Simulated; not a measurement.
Level of theory: DFT PBE, scalar-relativistic, plane waves, PAW. All cells share a 420 eV cutoff and Γ-centred k meshes spaced at most about 0.3 Å⁻¹ (about 0.25 or finer for metals, 2π included). Spin is collinear in cells that carry moments; the others ran without spin or lost their moments.

These are static total energies at zero pressure.

Two forms of LaMn3N4 were relaxed alike.

A. (parallel moments up to 3.6 μB) Space group Pm-3m (No. 221), cubic, a = 4.609 Å. Around La lie 6 N at 2.30 Å and 12 Mn at 3.26 Å; around Mn lie 6 N at 2.30 Å, 4 La at 3.26 Å and 8 Mn at 3.26 Å; N on a site of symmetry m-3m has 6 Mn at 2.30 Å; N on a site of symmetry 4/mmm is surrounded by 2 La at 2.30 Å and 4 Mn at 2.30 Å.

B. (no moments) Space group P-43m (No. 215), cubic, a = 4.558 Å. La is surrounded by 4 N at 2.35 Å and 12 Mn at 3.22 Å; Mn is surrounded by 4 N at 1.88 Å, 4 La at 3.22 Å and 8 Mn at 3.22 Å; N has 3 Mn at 1.88 Å and 1 La at 2.35 Å.

Question: Which would you expect to be lower, and how large is the difference?

Answer: B is lower, by 0.38 eV/atom. A has La and Mn ordered on rock salt sites, space group Pm-3m (No. 221), 12.2 Å³/atom and no gap on its mesh; B has La and Mn ordered on zinc blende sites, space group P-43m (No. 215), 11.8 Å³/atom and no gap. Counting N atoms around La and Mn (those within 1.25 times the shortest such distance or 1.15 times the sum of covalent radii), A has La 6, Mn 6 and B has La 4, Mn 4. Their magnetic states differ too. The denser one is the lower, and pressure would at first widen the difference. Both come from invented guesses. The lowest form computed is the arrangement of B with opposed, unequal moments (Mn +2.0, Mn -2.5 μB) (P-42m), 18 meV/atom below it.

A magnetic state wasn't ruled out in cells without spin, among them P-43m. Another magnetic order may lie lower. Cells relaxed within their symmetry can be saddle points. Some candidate types were left out of the draw beforehand, so a known form may be missing.
